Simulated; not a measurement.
Calculated gradients around a point defect for ZnO with Sn replacing Zn

Defect: Sn replacing Zn, neutral cell, 48 atoms; a supercell of ZnO (wurtzite type, P6_3mc) built from a COD entry, with the ions relaxed around the defect (PBE).

```xyz
48
Lattice="6.4986 0.0000 0.0000 -4.8740 8.4419 0.0000 0.0000 0.0000 10.4114" Properties=species:S:1:pos:R:3 pbc="T T T"
Sn   -0.1566    1.9664    2.6847
Zn    0.0096    1.8701    7.7552
Zn   -1.6294    4.7008    2.5966
Zn   -1.6395    4.6944    7.7924
Zn   -3.2487    7.5257    2.6027
Zn   -3.2375    7.4776    7.8325
Zn    3.2194    1.8719    2.5986
Zn    3.2562    1.8977    7.8175
Zn    1.6738    4.7445    2.6001
Zn    1.6664    4.7034    7.7876
Zn   -0.0311    7.4363    2.6034
Zn    0.0054    7.4605    7.7912
Zn    1.6073    0.9473   -0.0597
Zn    1.7117    0.8817    5.2923
Zn    0.0099    3.7876   -0.1404
Zn    0.0284    3.7945    5.2721
Zn   -1.6272    6.5633    0.0035
Zn   -1.6147    6.5445    5.1950
Zn    4.8469    0.9092   -0.1263
Zn    4.8619    0.8961    5.2744
Zn    3.2551    3.7600    0.0063
Zn    3.2702    3.7302    5.1742
Zn    1.6246    6.5637    0.0031
Zn    1.6469    6.5693    5.1923
O     1.5679    0.9677    1.9550
O     1.6555    0.9128    7.2578
O     0.0452    3.9503    1.8326
O     0.0142    3.7784    7.2401
O    -1.6698    6.5564    1.9798
O    -1.6277    6.5586    7.1663
O     4.7096    0.8079    1.8450
O     4.8598    0.9131    7.2421
O     3.2552    3.7445    1.9877
O     3.2614    3.7436    7.1476
O     1.6352    6.6057    1.9810
O     1.6445    6.5703    7.1643
O     0.0568    1.8475    4.8851
O    -0.0218    1.8832    9.7601
O    -1.5960    4.6729    4.5777
O    -1.6499    4.7045    9.7622
O    -3.2249    7.4966    4.5760
O    -3.2505    7.5054    9.8071
O     3.2745    1.8435    4.5784
O     3.2245    1.8997    9.7875
O     1.6456    4.6879    4.5774
O     1.6648    4.7097    9.7561
O     0.0099    7.4911    4.5814
O    -0.0011    7.4587    9.7606
```

Atoms are numbered from 1 in the order listed; like atoms form one site, named after its first atom.

The defect sits at fractional position (0.1506, 0.2329, 0.2579).

Method: Kohn–Sham DFT, r2SCAN, plane waves and PAW, scalar-relativistic, 500 eV cutoff, Γ-centred 3×2×2 k-points, Fermi–Dirac smearing 0.01 eV.

V_zz is the principal component of the electric field gradient with the largest magnitude, η = (V_xx − V_yy)/V_zz and C_Q = eQV_zz/h.

Moments used: Q(17O) = -25.58 mb; Q(67Zn) = 122.0 mb. A dash for C_Q marks nuclei without such a moment.

The last gradient column comes from a run on the pure host: its own cell of 4 atoms at the same lattice, r2SCAN, 12×12×7 k-points, ions relaxed with PBE. Small differences can come from the two k-meshes.

**Question.** What gradients do the nuclei at and around the defect feel?

**Answer.** The run is not spin-polarised.

```json
{"site": "Sn", "atoms alike": "1", "distance (Å)": "0.00", "V_zz (10²¹ V/m²)": "2.13", "η": "0.72", "C_Q (MHz)": "–", "V_zz (η) in the pure host": "Zn 0.53 (0.00)"}
{"site": "O25", "atoms alike": "1", "distance (Å)": "2.12", "V_zz (10²¹ V/m²)": "1.34", "η": "0.04", "C_Q (MHz)": "-0.828", "V_zz (η) in the pure host": "-0.27 (0.00)"}
{"site": "O27", "atoms alike": "1", "distance (Å)": "2.17", "V_zz (10²¹ V/m²)": "-1.50", "η": "0.29", "C_Q (MHz)": "0.926", "V_zz (η) in the pure host": "-0.27 (0.00)"}
{"site": "O31", "atoms alike": "1", "distance (Å)": "2.17", "V_zz (10²¹ V/m²)": "-1.51", "η": "0.08", "C_Q (MHz)": "0.931", "V_zz (η) in the pure host": "-0.27 (0.00)"}
{"site": "O37", "atoms alike": "1", "distance (Å)": "2.21", "V_zz (10²¹ V/m²)": "-2.26", "η": "0.29", "C_Q (MHz)": "1.40", "V_zz (η) in the pure host": "-0.27 (0.00)"}
{"site": "Zn3", "atoms alike": "1", "distance (Å)": "3.11", "V_zz (10²¹ V/m²)": "-1.03", "η": "0.69", "C_Q (MHz)": "-3.03", "V_zz (η) in the pure host": "0.53 (0.00)"}
{"site": "Zn7", "atoms alike": "1", "distance (Å)": "3.13", "V_zz (10²¹ V/m²)": "1.39", "η": "0.52", "C_Q (MHz)": "4.11", "V_zz (η) in the pure host": "0.53 (0.00)"}
{"site": "Zn20", "atoms alike": "1", "distance (Å)": "3.17", "V_zz (10²¹ V/m²)": "1.56", "η": "0.79", "C_Q (MHz)": "4.60", "V_zz (η) in the pure host": "0.53 (0.00)"}
{"site": "Zn16", "atoms alike": "1", "distance (Å)": "3.17", "V_zz (10²¹ V/m²)": "1.75", "η": "0.53", "C_Q (MHz)": "5.16", "V_zz (η) in the pure host": "0.53 (0.00)"}
{"site": "Zn9", "atoms alike": "1", "distance (Å)": "3.33", "V_zz (10²¹ V/m²)": "-1.35", "η": "0.68", "C_Q (MHz)": "-3.97", "V_zz (η) in the pure host": "0.53 (0.00)"}
{"site": "Zn11", "atoms alike": "1", "distance (Å)": "3.33", "V_zz (10²¹ V/m²)": "-1.64", "η": "0.74", "C_Q (MHz)": "-4.84", "V_zz (η) in the pure host": "0.53 (0.00)"}
{"site": "O38", "atoms alike": "1", "distance (Å)": "3.34", "V_zz (10²¹ V/m²)": "-1.16", "η": "0.56", "C_Q (MHz)": "0.717", "V_zz (η) in the pure host": "-0.27 (0.00)"}
{"site": "Zn13", "atoms alike": "1", "distance (Å)": "3.42", "V_zz (10²¹ V/m²)": "2.82", "η": "0.17", "C_Q (MHz)": "8.32", "V_zz (η) in the pure host": "0.53 (0.00)"}
{"site": "Zn6", "atoms alike": "1", "distance (Å)": "6.19", "V_zz (10²¹ V/m²)": "0.58", "η": "0.90", "C_Q (MHz)": "1.70", "V_zz (η) in the pure host": "0.53 (0.00)"}
{"site": "O30", "atoms alike": "1", "distance (Å)": "6.58", "V_zz (10²¹ V/m²)": "0.41", "η": "0.51", "C_Q (MHz)": "-0.256", "V_zz (η) in the pure host": "-0.27 (0.00)"}
```

The nearest sites are listed, then the nearest (where missing) and the farthest of each element, and those where the tensor moves most: 15 of 48 sites, with |V_zz| up to 2.42 on the others.

Against the pure host, among the host's own atoms, the gradient tensor moves most on Zn13 at 3.42 Å, by 2.29 along its most changed direction (V_zz from 0.53 to 2.82); on O30, the farthest listed (6.58 Å), it moves by 0.41. On O25, O27, O31, Zn3, Zn7, Zn20, Zn16, Zn9, Zn11 and O30 the largest value lies along another axis than in the host, so the two V_zz can't be compared directly.

The impurity has 4 O at 2.12–2.21 Å; also 1 O at 3.34 Å. Its isomer shift, from the density at the nucleus and a line fitted to measured compounds (rms miss 0.14 mm/s), is 2.86 mm/s against SnO₂, with ΔE_Q = -0.19 mm/s.

The defect repeats with the cell of 48 atoms, so it feels its images. Zn7, Zn6 and O30 lie about as near to a second image as to the first, so V_zz and η there (zeros too) aren't those beside a lone defect. The shape of the repeated cell lowers the symmetry of the defect's site from 3m to 1, so η and the spread among like neighbours partly reflect the cell. Without spin–orbit coupling (the program notes it for Sn) the gradients can shift by some per cent, and by up to a factor of two as the program warns. With these PAW files V_zz is typically within 2 to 3 % of all-electron values, but misses above 10 % occur on Sn, Zn. With a gap of 0.6 eV on this mesh, small gradients can still move by 0.1 × 10²¹ V/m² or more as the k-mesh gets denser. Where η is near 1 the sign of V_zz means little.

Cost: of two timed runs behind this (inputs of 4 to 48 atoms), the shorter took 44 s of wall time and the longer 57 s, on 1 to 4 threads of Arm Neoverse N1 or Intel Xeon 6975P-C (Granite Rapids). Launch command of the longer: `dft run input.yaml --threads 4 --pin off --max-ram 8192MiB --backend cpu --events-out ev --progress --plain --runs-dir out`. The machines were shared, so the times are rough. The program was a development build.
